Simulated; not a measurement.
Run on BaCu₂S₂: DFT, PBEsol, all-electron LAPW, scalar-relativistic. This run: product.

The cell comes from a relaxation on PAW files under the same functional, begun from a database entry that needn't be the ground state.

Command: `dft run input.yaml --threads 2 --pin off --max-ram 5120MiB --backend cpu --events-out ev --progress --plain --runs-dir out` It took 17 s on 2 threads of AMD EPYC 9B45 (Zen 5), with other jobs on the host, peak memory 0.97 GiB.

```yaml
crystal:
  lattice:
    - [-1.9191858332, 1.9191858332, 6.1996334564]
    - [1.9191858332, -1.9191858332, 6.1996334564]
    - [1.9191858332, 1.9191858332, -6.1996334564]
  atoms:
    - { symbol: Ba, position: [0.0, 0.0, 0.0] }
    - { symbol: Cu, position: [0.75, 0.25, 0.5] }
    - { symbol: Cu, position: [0.25, 0.75, 0.5] }
    - { symbol: S, position: [0.6389660796, 0.6389660796, 0.0] }
    - { symbol: S, position: [0.3610339204, 0.3610339204, 0.0] }
kpoints:
  mp_grid: { grid: [8, 8, 8] }
scf:
  occupations: { method: fermi_dirac, width: 0.02 }
hamiltonian:
  xc: pbesol
  pseudopotentials: { kind: all_electron, lapw: { basis_error: 0.0005 } }
output:
  forces: true
  stress: true
  eigenvalues: true
```

Output:

```
LAPW: plane waves up to 8.858 Å⁻¹, error target 5.0e-4 eV per atom; small_component_spin mean_spin; S in spheres of 1.051 Å, 14 of its electrons in bands, Dirac shells []; Cu in spheres of 1.311 Å, 19 of its electrons in bands, Dirac shells []; Ba in spheres of 1.311 Å, 28 of its electrons in bands, Dirac shells [] (how accurate: hamiltonian.pseudopotentials.lapw.basis_error, Limitations)
Engine: dft
Pseudopotentials: kind: all_electron
Pseudopotential: Ba, LAPW, valence charge 28, lapw/all_electron/scalar/gaussian/Ba, Koelling and Harmon's equation, gaussian nucleus
Pseudopotential: Cu, LAPW, valence charge 19, lapw/all_electron/scalar/gaussian/Cu, Koelling and Harmon's equation, gaussian nucleus
Pseudopotential: S, LAPW, valence charge 14, lapw/all_electron/scalar/gaussian/S, Koelling and Harmon's equation, gaussian nucleus
Functional definition: PBEsol
  exchange = pbesol_x
  correlation = pbesol_c
Crystal: 5 atoms, lattice volume = 91.340 Å³
Basis set: ecut = 298.9549396585899 eV, 1085 PW (Γ), FFT grids on a1+a3, a2+a3, a3, exchange–correlation at level 2
Bands: 57, of which v1, the nominal top of the filled ones, is band 47 counted from 1 (46 counted from 0)
Symmetry: 16 space group operations
Space group: I4/mmm (ITA 139), of the structure as read, at distance tolerance 4.5e-5 Å
k-points: 59 of 512
Non-local potential: Ba, projectors of the file, none
Non-local potential: Cu, projectors of the file, none
Non-local potential: S, projectors of the file, none
Initial density: superposition of atomic densities (chi_scale 0.1, normalization cell, long waves kept (reshape's long-wave potential 0.09 eV rms))
Initial wavefunctions: plane waves of lowest kinetic energy (no species holds an atomic orbital)
Functional: x = pbesol(κ = 0.804, μ = 0.12345679012345678), c = pbesol(β = 0.046)
iter 1 solved again at ethr=1.26e-2 eV; its pass at ethr=1.00e-1 eV (dr2=1.19e1 eV) is discarded
SCF iter   1: F=—  HF=-332980.716022 eV  |F-HF|=—  |Δ(HF+E_count)|=         —  Δρ=5.99e-2  dr2=1.19e1  ethr=1.26e-2  ⟨swp⟩=2.0  Hψ=22100  notcnv=0
preconditioner: auto → Kerker (q_TF=auto, 2.741 Å⁻¹)  [metal: Δε(μ)=0.026 eV  Ē_g=9.164 eV  σ=0.020 eV  W_gap=0.30  n_scr=32 (ndim 8)  ℏωp=25.2 eV  f_vac=0.000  D(μ)=3.55/eV (n_scr^D=32)]
SCF iter   2: F=—  HF=-332991.401530 eV  |F-HF|=—  |Δ(HF+E_count)|=    1.07e1  Δρ=3.43e-2  dr2=2.74e0  ethr=1.26e-2  ⟨swp⟩=3.0  Hψ=10768  notcnv=0
preconditioner: auto → Resta (q_TF=auto, 2.741 Å⁻¹)  ε∞=4.5  [insulator: Δε(μ)=1.653 eV  Ē_g=13.743 eV  σ=0.020 eV  W_gap=1.00  n_scr=32 (ndim 8)  ℏωp=25.8 eV  f_vac=0.000  D(μ)=0.00/eV (n_scr^D=0)  ε∞_Penn≈4.5]
SCF iter   3: F=—  HF=-332979.864776 eV  |F-HF|=—  |Δ(HF+E_count)|=    1.15e1  Δρ=2.01e-2  dr2=1.07e0  ethr=2.91e-3  ⟨swp⟩=3.0  Hψ=10317  notcnv=0
SCF iter   4: F=—  HF=-332977.295976 eV  |F-HF|=—  |Δ(HF+E_count)|=    2.57e0  Δρ=8.81e-3  dr2=1.36e-1  ethr=1.14e-3  ⟨swp⟩=3.0  Hψ=10974  notcnv=0
SCF iter   5: F=—  HF=-332977.234520 eV  |F-HF|=—  |Δ(HF+E_count)|=         —  Δρ=2.89e-3  dr2=1.90e-2  ethr=1.45e-4  ⟨swp⟩=3.0  Hψ=10805  notcnv=0
the basis was enlarged: its passes take 10.4 MiB over the memory plan, 2 of 2 planned eigensolver slots
iter 6 solved again at ethr=1.50e-6 eV; its pass at ethr=2.02e-5 eV (dr2=1.41e-3 eV) is discarded
SCF iter   6: F=—  HF=-332977.222263 eV  |F-HF|=—  |Δ(HF+E_count)|=   1.23e-2  Δρ=9.58e-4  dr2=1.41e-3  ethr=1.50e-6  ⟨swp⟩=2.0  Hψ=17112  notcnv=0
SCF iter   7: F=—  HF=-332977.221879 eV  |F-HF|=—  |Δ(HF+E_count)|=   3.84e-4  Δρ=2.47e-4  dr2=9.19e-5  ethr=1.50e-6  ⟨swp⟩=2.1  Hψ=9681  notcnv=0
SCF iter   8: F=—  HF=-332977.221878 eV  |F-HF|=—  |Δ(HF+E_count)|=   1.75e-6  Δρ=9.40e-5  dr2=9.38e-6  ethr=9.78e-8  ⟨swp⟩=2.5  Hψ=9721  notcnv=0
SCF iter   9: F=—  HF=-332977.221883 eV  |F-HF|=—  |Δ(HF+E_count)|=   5.54e-6  Δρ=3.28e-5  dr2=2.88e-6  ethr=9.98e-9  ⟨swp⟩=3.0  Hψ=9803  notcnv=0
SCF iter  10: F=—  HF=-332977.221882 eV  |F-HF|=—  |Δ(HF+E_count)|=   9.02e-7  Δρ=1.55e-5  dr2=7.48e-7  ethr=3.07e-9  ⟨swp⟩=2.0  Hψ=9678  notcnv=0
SCF iter  11: F=-332977.221882 eV  HF=-332977.221882 eV  |F-HF|=3.03e-8  |Δ(HF+E_count)|=   4.28e-7  Δρ=2.32e-6  dr2=9.22e-9  ethr=7.95e-10  ⟨swp⟩=2.2  Hψ=9692  notcnv=0
SCF 1 converged in 11 iterations: F = -332977.221882 eV  dr2 = 9.22e-9
SCF converged after 11 iterations
Free energy (F): -332977.221882 eV
Harris-Foulkes:  -332977.221882 eV  (|F-HF|=3.03e-8)
Internal energy: -332977.221881 eV  (E = F + TS)
E sigma→0 (E₀):  -332977.221881 eV
Entropy (-TS):   -0.000001 eV (-0.000 meV/atom)
Fermi energy:    13.459031 eV
--- Per-component energies (eV) ---
  E_band       = -5289.182756
  E_kinetic    = 349083.330201
  E_xc         = -10278.755282
  E_electrostatic = -671781.796800  (all electrons and nuclei)
  E_smearing   = -0.000001  (= −TS)
  E_closure    = 0.000000  (closes the sum)
  E_atoms      = -332952.705094  (free atoms, spherical and without spin; not in F)
  Σ components = -332977.221882   (vs F -332977.221882, Δ=0.00e0)
  Basis errors (estimates in eV, not in F): energy 2.4e-4 per atom: plane waves 2.2e-4 (1.2e-4 summed), levels above the bands 7.3e-124, relativity 1.9e-8, radial functions 2.3e-5, core shells 4.8e-10; eigenvalues (radial functions only) 7.7e-7; not estimated: angular momenta, meshes, grids; target (lapw.basis_error) 5.0e-4; muffin-tin radii S 1.051 Å, Cu 1.311 Å, Ba 1.311 Å
--- Forces (eV/Å), atoms counted from 1 ---
  atom   1  Ba     0.00000000    -0.00000000    -0.00000000
  atom   2  Cu    -0.00000000     0.00000000     0.00000000
  atom   3  Cu    -0.00000000     0.00000000     0.00000000
  atom   4  S     -0.00000000     0.00000000    -0.00172999
  atom   5  S      0.00000000     0.00000000     0.00172999
  max |Σ_I F_I| component: 6.51e-18 eV/Å
--- Stress (GPa, compression-positive) ---
       -0.023151       0.000000       0.000000
        0.000000      -0.023151      -0.000000
        0.000000      -0.000000       0.024826
  P = ⅓ Tr σ = -0.0072 GPa (-0.072 kbar)
--- Band table (eV; the first three rows and the last of 59) ---
  k-point 0: bands = ["-223.8716", "-192.0911", "-192.0911", "-161.0918", "-161.0918", "-161.0788", "-137.1503", "-137.1503", "-137.1474", "-137.1474", "-137.1474", "-137.1474", "-98.4842", "-98.4802", "-70.0259", "-70.0191", "-70.0102", "-70.0098", "-70.0098", "-56.0438", "-56.0438", "-56.0434", "-56.0384", "-56.0174", "-56.0174", "-14.4189", "-0.7888", "-0.7673", "0.7076", "0.7076", "1.5203", "6.9841", "8.9499", "8.9499", "8.9959", "9.3554", "9.3554", "9.9819", "10.8542", "11.0002", "11.4878", "11.5965", "11.5965", "11.9426", "13.2014", "13.2635", "13.2635", "13.6245", "14.8232", "16.4805", "16.8023", "17.0492", "18.5759", "18.5759", "18.9355", "20.4563", "20.4563"]
  k-point 1: bands = ["-223.8716", "-192.0911", "-192.0911", "-161.0918", "-161.0918", "-161.0788", "-137.1503", "-137.1503", "-137.1474", "-137.1474", "-137.1474", "-137.1474", "-98.4839", "-98.4805", "-70.0259", "-70.0191", "-70.0102", "-70.0098", "-70.0098", "-56.0442", "-56.0431", "-56.0396", "-56.0388", "-56.0217", "-56.0171", "-14.3907", "-0.8482", "-0.6263", "0.5651", "0.8179", "1.3352", "7.2782", "8.5921", "8.8627", "8.9941", "9.0567", "9.4441", "10.0833", "10.8745", "10.9923", "11.3690", "11.3792", "11.3957", "12.0303", "12.7213", "12.7239", "13.1373", "14.7025", "15.5798", "16.9902", "17.0574", "17.2429", "18.1291", "18.5785", "18.5891", "19.8301", "19.9061"]
  k-point 2: bands = ["-223.8716", "-192.0911", "-192.0911", "-161.0918", "-161.0918", "-161.0788", "-137.1503", "-137.1503", "-137.1474", "-137.1474", "-137.1474", "-137.1474", "-98.4832", "-98.4812", "-70.0259", "-70.0191", "-70.0102", "-70.0098", "-70.0098", "-56.0452", "-56.0422", "-56.0397", "-56.0320", "-56.0295", "-56.0163", "-14.3237", "-0.8876", "-0.1964", "0.2429", "0.9321", "0.9399", "7.2775", "7.9380", "8.5545", "9.1191", "9.1426", "9.5063", "10.2785", "10.7569", "10.8361", "10.9735", "11.1771", "11.2000", "12.0721", "12.2354", "12.4933", "12.7497", "15.5351", "16.5169", "16.6031", "17.3539", "17.6327", "17.8420", "18.4284", "18.9305", "19.8860", "19.9476"]
  k-point 58: bands = ["-223.8716", "-192.0911", "-192.0911", "-161.0918", "-161.0918", "-161.0788", "-137.1503", "-137.1503", "-137.1474", "-137.1474", "-137.1474", "-137.1474", "-98.4842", "-98.4802", "-70.0259", "-70.0191", "-70.0102", "-70.0098", "-70.0098", "-56.0438", "-56.0438", "-56.0434", "-56.0384", "-56.0174", "-56.0174", "-14.4182", "-1.3560", "0.0491", "0.7077", "0.7077", "1.2382", "8.0482", "8.0887", "8.7914", "8.7914", "9.5275", "9.5275", "9.9829", "10.8945", "11.3484", "11.3531", "11.4898", "11.7298", "11.7298", "11.9426", "13.1593", "13.1593", "13.8562", "15.3347", "16.7915", "17.1886", "18.0201", "18.4180", "18.5154", "18.5154", "18.9032", "19.0210"]
```

Next run (reactant 1), as changes to the input before:

```diff
   lattice:
-    - [-1.9191858332, 1.9191858332, 6.1996334564]
-    - [1.9191858332, -1.9191858332, 6.1996334564]
-    - [1.9191858332, 1.9191858332, -6.1996334564]
+    - [0.0, 3.1663007732, 3.1663007732]
+    - [3.1663007732, 0.0, 3.1663007732]
+    - [3.1663007732, 3.1663007732, 0.0]
   atoms:
-    - { symbol: Cu, position: [0.75, 0.25, 0.5] }
-    - { symbol: Cu, position: [0.25, 0.75, 0.5] }
-    - { symbol: S, position: [0.6389660796, 0.6389660796, 0.0] }
-    - { symbol: S, position: [0.3610339204, 0.3610339204, 0.0] }
+    - { symbol: S, position: [0.5, 0.5, 0.5] }
 kpoints:
```

Results part of the output:

```
SCF 1 converged in 7 iterations: F = -232135.192217 eV  dr2 = 3.42e-9
SCF converged after 7 iterations
Free energy (F): -232135.192217 eV
Harris-Foulkes:  -232135.192217 eV  (|F-HF|=1.21e-8)
Internal energy: -232135.192217 eV  (E = F + TS)
E sigma→0 (E₀):  -232135.192217 eV
Fermi energy:    9.039259 eV
--- Per-component energies (eV) ---
  E_band       = -3418.661950
  E_kinetic    = 246660.378166
  E_xc         = -5987.724495
  E_electrostatic = -472807.845887  (all electrons and nuclei)
  E_smearing   = -0.000000  (= −TS)
  E_closure    = 0.000000  (closes the sum)
  E_atoms      = -232124.421915  (free atoms, spherical and without spin; not in F)
  Σ components = -232135.192217   (vs F -232135.192217, Δ=0.00e0)
  Basis errors (estimates in eV, not in F): energy 2.4e-4 per atom: plane waves 2.2e-4 (1.2e-4 summed), levels above the bands 2.7e-86, relativity 3.6e-9, radial functions 2.2e-5, core shells 6.7e-12; eigenvalues (radial functions only) 3.2e-6; not estimated: angular momenta, meshes, grids; target (lapw.basis_error) 5.0e-4; muffin-tin radii S 1.500 Å, Ba 1.666 Å
--- Forces (eV/Å), atoms counted from 1 ---
  atom   1  Ba    -0.00000000     0.00000000     0.00000000
  atom   2  S     -0.00000000     0.00000000     0.00000000
  max |Σ_I F_I| component: 7.72e-31 eV/Å
--- Stress (GPa, compression-positive) ---
       -0.017765       0.000000      -0.000000
        0.000000      -0.017765      -0.000000
       -0.000000      -0.000000      -0.017765
  P = ⅓ Tr σ = -0.0178 GPa (-0.178 kbar)
--- Band table (eV; the first three rows and the last of 29) ---
  k-point 0: bands = ["-227.3072", "-194.6858", "-164.5233", "-164.5233", "-164.5233", "-139.7370", "-139.7370", "-139.7370", "-73.4552", "-73.4552", "-73.4552", "-73.4471", "-73.4471", "-17.8046", "-2.8464", "-2.8464", "-2.8464", "-2.2986", "8.0183", "8.0183", "8.0183", "11.6480", "11.9058", "11.9058", "11.9058", "12.8821"]
  k-point 1: bands = ["-227.3072", "-194.6858", "-164.5233", "-164.5233", "-164.5233", "-139.7370", "-139.7370", "-139.7370", "-73.4552", "-73.4552", "-73.4552", "-73.4471", "-73.4471", "-17.7970", "-3.2344", "-2.8526", "-2.8526", "-1.8984", "7.6031", "7.8115", "7.8115", "11.8690", "12.1348", "12.1348", "12.2663", "13.3290"]
  k-point 2: bands = ["-227.3072", "-194.6858", "-164.5233", "-164.5233", "-164.5233", "-139.7370", "-139.7370", "-139.7370", "-73.4552", "-73.4552", "-73.4552", "-73.4471", "-73.4471", "-17.7786", "-3.7135", "-2.8677", "-2.8677", "-1.3880", "6.8536", "7.3996", "7.3996", "12.0505", "12.7801", "12.7801", "13.4928", "14.4485"]
  k-point 28: bands = ["-227.3072", "-194.6858", "-164.5233", "-164.5233", "-164.5233", "-139.7370", "-139.7370", "-139.7370", "-73.4552", "-73.4552", "-73.4552", "-73.4471", "-73.4471", "-17.7364", "-3.4948", "-3.2358", "-3.2358", "-1.5550", "6.8993", "7.5972", "7.5972", "12.2383", "12.2383", "14.4679", "14.9823", "15.7882"]
```

Next run (reactant 2), as changes to the input before:

```diff
   lattice:
-    - [0.0, 3.1663007732, 3.1663007732]
-    - [3.1663007732, 0.0, 3.1663007732]
-    - [3.1663007732, 3.1663007732, 0.0]
+    - [0.0, 2.7356475269, 2.7356475269]
+    - [2.7356475269, 0.0, 2.7356475269]
+    - [2.7356475269, 2.7356475269, 0.0]
   atoms:
-    - { symbol: Ba, position: [0.0, 0.0, 0.0] }
-    - { symbol: S, position: [0.5, 0.5, 0.5] }
+    - { symbol: Cu, position: [0.75, 0.75, 0.75] }
+    - { symbol: Cu, position: [0.25, 0.25, 0.25] }
+    - { symbol: S, position: [0.0, 0.0, 0.0] }
 kpoints:
-  mp_grid: { grid: [8, 8, 8] }
+  mp_grid: { grid: [12, 12, 12] }
 scf:
-  occupations: { method: fermi_dirac, width: 0.02 }
+  occupations: { method: fermi_dirac, width: 0.05 }
 hamiltonian:
```

Results part of the output:

```
SCF 1 converged in 8 iterations: F = -100841.559137 eV  dr2 = 2.34e-10
SCF converged after 8 iterations
Free energy (F): -100841.559137 eV
Harris-Foulkes:  -100841.559137 eV  (|F-HF|=2.18e-10)
Internal energy: -100841.558233 eV  (E = F + TS)
E sigma→0 (E₀):  -100841.558685 eV
Entropy (-TS):   -0.000904 eV (-0.301 meV/atom)
Fermi energy:    14.127184 eV
--- Per-component energies (eV) ---
  E_band       = -2005.023112
  E_kinetic    = 102422.818057
  E_xc         = -4290.016823
  E_electrostatic = -198974.359468  (all electrons and nuclei)
  E_smearing   = -0.000904  (= −TS)
  E_closure    = 0.000000  (closes the sum)
  E_atoms      = -100828.283179  (free atoms, spherical and without spin; not in F)
  Σ components = -100841.559137   (vs F -100841.559137, Δ=0.00e0)
  Basis errors (estimates in eV, not in F): energy 1.7e-4 per atom: plane waves 1.5e-4 (8.0e-5 summed), levels above the bands 2.2e-78, relativity 2.5e-9, radial functions 1.9e-5, core shells 4.0e-11; eigenvalues (radial functions only) 6.8e-7; not estimated: angular momenta, meshes, grids; target (lapw.basis_error) 5.0e-4; muffin-tin radii S 1.054 Å, Cu 1.315 Å
--- Forces (eV/Å), atoms counted from 1 ---
  atom   1  Cu    -0.00000000    -0.00000000    -0.00000000
  atom   2  Cu    -0.00000000     0.00000000     0.00000000
  atom   3  S      0.00000000     0.00000000     0.00000000
  max |Σ_I F_I| component: 4.63e-17 eV/Å
--- Stress (GPa, compression-positive) ---
        0.020866      -0.000000       0.000000
       -0.000000       0.020866       0.000000
        0.000000       0.000000       0.020866
  P = ⅓ Tr σ = 0.0209 GPa (0.209 kbar)
--- Band table (eV; the first three rows and the last of 72) ---
  k-point 0: bands = ["-192.7599", "-137.8272", "-137.8272", "-137.8272", "-98.3141", "-98.3088", "-55.8793", "-55.8793", "-55.8793", "-55.8575", "-55.8575", "-55.8575", "-1.7333", "7.9708", "7.9708", "7.9708", "9.9720", "9.9720", "11.5581", "11.5581", "11.5581", "12.0653", "12.0653", "13.1863", "14.0904", "14.0904", "14.0904", "17.2080", "17.2080", "17.2080", "23.2470", "23.8863"]
  k-point 1: bands = ["-192.7599", "-137.8272", "-137.8272", "-137.8272", "-98.3140", "-98.3089", "-55.8790", "-55.8790", "-55.8790", "-55.8579", "-55.8579", "-55.8579", "-1.6782", "7.8263", "7.9872", "7.9872", "9.9974", "9.9974", "11.5150", "11.5317", "11.5317", "12.0094", "12.0094", "13.0657", "14.0096", "14.0096", "14.1776", "17.1849", "17.4081", "17.4081", "23.2095", "23.2095"]
  k-point 2: bands = ["-192.7599", "-137.8272", "-137.8272", "-137.8272", "-98.3138", "-98.3091", "-55.8780", "-55.8779", "-55.8779", "-55.8591", "-55.8590", "-55.8590", "-1.5213", "7.4475", "8.0325", "8.0325", "10.0742", "10.0742", "11.3954", "11.4511", "11.4511", "11.8570", "11.8570", "12.6919", "13.8417", "13.8417", "14.3822", "17.3443", "17.8732", "17.8732", "22.5372", "22.5372"]
  k-point 71: bands = ["-192.7599", "-137.8272", "-137.8272", "-137.8272", "-98.3114", "-98.3114", "-55.8831", "-55.8829", "-55.8686", "-55.8686", "-55.8545", "-55.8543", "-0.4132", "6.8217", "6.8217", "8.2185", "10.1402", "10.4445", "10.4445", "11.0872", "11.0872", "11.2729", "11.3801", "11.4589", "12.2708", "12.2708", "18.0815", "18.6002", "18.6002", "18.8515", "24.2944", "24.2944"]
```

Spin–orbit coupling is left out, which matters for the heavy atoms.
